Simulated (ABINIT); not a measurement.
Here is an ABINIT 10.8.3 (patched build) calculation.

Contents of run.abi:

```
pp_dirpath "./"
pseudos "Ce.GGA_PBE-JTH.xml, O.GGA_PBE-JTH.xml"

acell 2.88809716 2.88809716 2.88809716 Angstrom
rprim
     1.0000000000     0.0000000000     0.0000000000
     0.0000000000     1.0000000000     0.0000000000
     0.0000000000     0.0000000000     1.0000000000
ntypat 2
znucl 58 8
natom 2
typat 1 2
xcart
     0.0000000000     0.0000000000     0.0000000000
     2.7288563269     2.7288563269     2.7288563269

ecut 25.0
pawecutdg 47.0

kptopt 1
ngkpt 7 7 7
nshiftk 1
shiftk 0.0 0.0 0.0

ixc -116133

nband 17
occopt 7
tsmear 0.00183747

nsppol 2
spinat
     0.0000000000     0.0000000000     1.0000000000
     0.0000000000     0.0000000000     0.0000000000

usepawu 1
lpawu 3 -1
upawu 5.0 0.0 eV
jpawu 0.0 0.0 eV

nstep 100
tolvrs 1.0e-9

iomode 3
prtwf 0
prtden 0
prteig 0
prtebands 0
enunit 2
```

Potentials or basis: JTH PAW PBE v2.0.

The run is started by

```sh
$ abinit run.abi > log 2>&1
```

(1) Predict the pressure.

(2) Estimate the net moment.

(3) Estimate the site moments.

## Answers

(1) 44.1 GPa.

(2) 0.93 μB per cell.

(3) Ce +0.85; O -0.01 μB.

Caveat: the magnetic or orbital state may not be the lowest; the pressure on the cell as given is tens of GPa; the PAW data sets were made with another functional, which shifts forces and pressure a little.

Time and hardware: the PBEsol+U single point behind this (2 atoms in its input) took 99 s of wall time on one thread of Arm Neoverse V1. The host was shared, so the time is rough.
